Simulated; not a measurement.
The cell is Ba2SeO, ordered on the rocksalt lattice (P4/mmm) with 4 atoms a cell; cell and atoms were relaxed with r2SCAN. The symmetry is P4/mmm (No. 123, tetragonal); a = 4.401 Å, c = 6.235 Å in the conventional setting, 30.19 Å³ an atom. O is surrounded by 6 Ba at 3.11–3.12 Å; Ba is surrounded by 4 Se at 3.11 Å and 2 O at 3.12 Å; Se is surrounded by 6 Ba at 3.11–3.12 Å; Ba is surrounded by 4 O at 3.11 Å and 2 Se at 3.12 Å.

```xyz
4
Lattice="4.4011 0.0000 0.0000 0.0000 4.4011 0.0000 0.0000 0.0000 6.2351" Properties=species:S:1:pos:R:3 pbc="T T T"
O     0.0000    0.0000    0.0000
Ba    0.0000    0.0000    3.1176
Se    2.2005    2.2005    3.1176
Ba    2.2005    2.2005    0.0000
```

4 runs of the program on this cell differ in the functional (and in the settings that go with it). Levels are in eV from each run's valence top; v1 is the last filled band, c1 the first empty one.

Run A, mean stress 0.0 GPa (compression positive):
```
point     v2     v1    c1    c2
    Γ   0.00   0.00  1.81  3.03
    X  -0.51  -0.20  3.73  4.82
    M  -0.07  -0.02  1.97  1.97
    Z  -0.05  -0.05  2.12  3.43
```

Run B, mean stress +0.4 GPa (compression positive):
```
point     v2     v1    c1    c2
    Γ   0.00   0.00  1.48  2.50
    X  -0.51  -0.21  3.37  4.38
    M  -0.07  -0.02  1.65  1.65
    Z  -0.05  -0.05  1.76  3.07
```

Run C, mean stress -0.3 GPa (compression positive):
```
point     v2     v1    c1    c2
    Γ   0.00   0.00  3.25  4.35
    X  -0.56  -0.22  5.30  6.38
    M  -0.08  -0.02  3.45  3.45
    Z  -0.06  -0.06  3.56  5.02
```

Run D, mean stress -0.3 GPa (compression positive):
```
point     v2     v1    c1    c2
    Γ   0.00   0.00  2.53  3.66
    X  -0.54  -0.21  4.55  5.64
    M  -0.08  -0.02  2.73  2.73
    Z  -0.06  -0.06  2.83  4.29
```

**Question.** Match the runs to PBE, r2SCAN, HSE06, PBE0.

**Answer.** A is r2SCAN, B is PBE, C is PBE0, D is HSE06. In order of the gap: PBE 1.48, r2SCAN 1.81, HSE06 2.53, PBE0 3.25 eV.

Values at 0 K without nuclear motion; spin polarisation is off, and the phase may be a hypothetical one.

The runs are scalar-relativistic, without spin-orbit coupling.

The stress of a hybrid is loosely converged in these runs.

The meshes of the hybrids are coarse, so their gaps aren't converged to the digits shown.

Wall times with 4 atoms in the input: PBE band structure, 6.9 s; r2SCAN single point, 11 s; PBE relaxation, 14 s; r2SCAN relaxation, 28 s; HSE06 single point, 2 min; PBE0 single point, 2.1 min. They ran on 2 threads (processor not recorded). Each time covers all that its run computed. The program was a development build.
